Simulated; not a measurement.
# ThSi₂: the change of energy above given cell and pressure with volume ratio

All results are calculated. Plane-wave density functional theory, PAW datasets, Gaussian smearing 0.05 eV: equation of state, the given cell scaled in volume with shape and atoms relaxed at each volume.

The cell before it is scaled or strained (space group I4_1/amd, No. 141):
```
ThSi2
1.0
     -2.0662     2.0662     7.2272
      2.0662    -2.0662     7.2272
      2.0662     2.0662    -7.2272
Th Si
2 4
Direct
  0.00000 0.00000 0.00000
  0.75000 0.25000 0.50000
  0.41680 0.41680 0.00000
  0.16680 0.66680 0.50000
  0.33320 0.83320 0.50000
  0.58320 0.58320 0.00000
```

Settings of every row: paw set soft_2; functional PBE; spin treatment none; moment partition spheres; spin axis none; wave cutoff 420 eV; k mesh 10x10x10; symmetry use detected.

Atom hubbard u: 0 on all atoms.

| row | volume ratio | V (Å³/atom) | energy above given cell (meV per atom) | pressure (GPa) |
| --- | --- | --- | --- | --- |
| 1 | 0.945 | 19.439 | 22.85 | 6.799 |
| 2 | 0.96 | 19.747 | 11.78 | 4.74 |
| 3 | 0.98 | 20.159 | 2.86 | 2.249 |
| 4 | 1 | 20.57 | 0 | 0 |
| 5 | 1.02 | 20.982 | ? | ? |
| 6 | 1.04 | 21.393 | 10.16 | -3.842 |
| 7 | 1.07 | 22.01 | 29.58 | -6.197 |
| 8 | 1.1 | 22.627 | 57.35 | -8.206 |

Question: what energy above given cell and pressure should row 5 give?

Worked fit of energy above given cell. Take u = (V_r/V)^(2/3) − 1 with V_r = 20.57 Å³ an atom, which is twice the finite (Eulerian) strain; such expansions in the strain, on which the Birch-Murnaghan equation of state is built, carry the rest volume and the bulk modulus. The shown rows have u = 0.03842, 0.0276, 0.01355, 0, -0.02581, -0.04411, -0.06156. Least squares give energy above given cell = 0.015 + 0.29 × u + 15338.8 × u² + 3300 × u³ meV per atom; a parabola predicts inner rows, each left out in turn, worse (root mean square 0.12 against 0.024 meV per atom). The rows lie off it by 0.00, 0.00, 0.02, -0.01, -0.01, 0.02, -0.01. Its lowest point lies at u = -0.0000, or V = 20.57 Å³ an atom, and the curvature there gives the bulk modulus with shape and atoms relaxed, B = (4/9)(1 + u)² E″(u)/V = 106 GPa. The withheld row has u = -0.01313, so the fit gives 0.015 + 0.29 × (-0.01313) + 15338.8 × (-0.01313)² + 3300 × (-0.01313)³ = 2.65 meV per atom.

The calculation gave 2.6 meV per atom. The fit lies 0.05 meV per atom (1.9 % of the value, 0.087 % of the column's range) above it; its largest miss of a shown row is 0.02 meV per atom.

Worked fit of pressure. Take u = (V_r/V)^(2/3) − 1 with V_r = 20.57 Å³ an atom, which is twice the finite (Eulerian) strain; such expansions in the strain, on which the Birch-Murnaghan equation of state is built, carry the rest volume and the bulk modulus. The shown rows have u = 0.03842, 0.0276, 0.01355, 0, -0.02581, -0.04411, -0.06156. Least squares give pressure = 0.0009 + 160.011 × u + 435.51 × u² GPa; a straight line predicts inner rows, each left out in turn, worse (root mean square 0.39 against 0.01 GPa). The rows lie off it by 0.008, -0.009, 0.000, -0.001, -0.003, 0.013, -0.007 (root mean square 0.0073 GPa). The pressure vanishes at u = -0.0000, or V = 20.57 Å³ an atom, and there the bulk modulus with shape and atoms relaxed is B = −V dP/dV = (2/3)(1 + u) dP/du = 107 GPa. The withheld row has u = -0.01313, so the fit gives 0.0009 + 160.011 × (-0.01313) + 435.51 × (-0.01313)² = -2.025 GPa.

The calculation gave -2.017 GPa. The fit lies 0.008 GPa (0.053 % of the column's range) below it; its largest miss of a shown row is 0.013 GPa.

Wall times with 6 atoms in the input, where recorded: PBE fixed-volume relaxation (7 runs), 12 to 26 s each; PBE single point, 47 s. They ran on 4 threads of Arm Neoverse V1. Launch command: `dft run input.yaml --threads 4 --pin off --max-ram 8192MiB --backend cpu --events-out ev --progress --plain --runs-dir out`. This isn't a like-for-like benchmark. The hosts were shared with other jobs. The program was a development build.
